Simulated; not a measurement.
The calculation used DFT PBE, scalar-relativistic, plane waves, PAW. All cells share a 420 eV cutoff and Γ-centred k meshes spaced about 0.3 Å⁻¹ or finer (0.25 for metals, 2π included). No spin polarisation.

All energies are static (0 K, no zero-point motion).

Compare these two cells of In3BiO3, each relaxed at this level.

A.

```
In Bi O
1.0
     3.34911    0.00000    0.00000
    -1.67456    2.90041    0.00000
     0.00000    0.00000   14.66588
In Bi O
3 1 3
Direct
  0.66667 0.33333 0.02804
  0.00000 0.00000 0.51392
  0.33333 0.66667 0.23125
  0.00000 0.00000 0.72659
  0.33333 0.66667 0.97149
  0.66667 0.33333 0.28928
  0.00000 0.00000 0.13043
```

B.

```
In Bi O
1.0
     4.00522    2.31242    2.60192
    -4.00522    2.31242    2.60192
     0.00000   -4.62483    2.60192
In Bi O
3 1 3
Direct
  0.85102 0.36310 0.36310
  0.36310 0.36310 0.85102
  0.36310 0.85102 0.36310
  0.97067 0.97067 0.97067
  0.60288 0.18637 0.60288
  0.60288 0.60288 0.18637
  0.18637 0.60288 0.60288
```

Question: Which is lower in energy, and by how much?

Answer: B is lower, by 50 meV/atom. A has space group P3m1 (No. 156), 20.4 Å³/atom and no gap on its mesh; B has space group R3m (No. 160), 20.7 Å³/atom and a gap of 0.36 eV. Counting O atoms around Bi and In (those within 1.25 times the shortest such distance or 1.15 times the sum of covalent radii, 1.27 where that leaves under three; the shortest distance is added where it exceeds 1.18 times the sum of covalent radii; a slash parts the counts of unlike sites), A has In 3 from 3.8 Å/3+3, Bi 3 from 4.1 Å and B has In 3, Bi 3 from 3.0 Å. Both come from trial cells of a structure search.

No dispersion correction is applied, so the spacing and binding between layers, chains or molecules are poorly described (P3m1), and this can change margins and order among such cells. These runs have no spin–orbit coupling, which can matter for Bi. Kohn–Sham gaps at this level usually fall short of measured ones. The missing spin–orbit coupling can work the other way here. Small gaps are read on the mesh alone, and bands can cross between its points. With atoms moved at random, A went lower on a coarse mesh, which no converged run confirmed. With atoms moved at random, B came back.

Wall time of the runs, where recorded: PBE cell relaxation (2 runs, 7 atoms), 37 to 90 s each on one thread; PBE phonon run, 3.3 min on 3 threads. They ran on Intel Xeon 6975P-C (Granite Rapids). Launch command of the longest: `dft run input.yaml --threads 3 --pin off --max-ram 7680MiB --backend cpu --events-out ev --progress --plain --runs-dir out`. Each time covers all that its run computed. The hosts were shared, so the times are rough. The program was a development build.
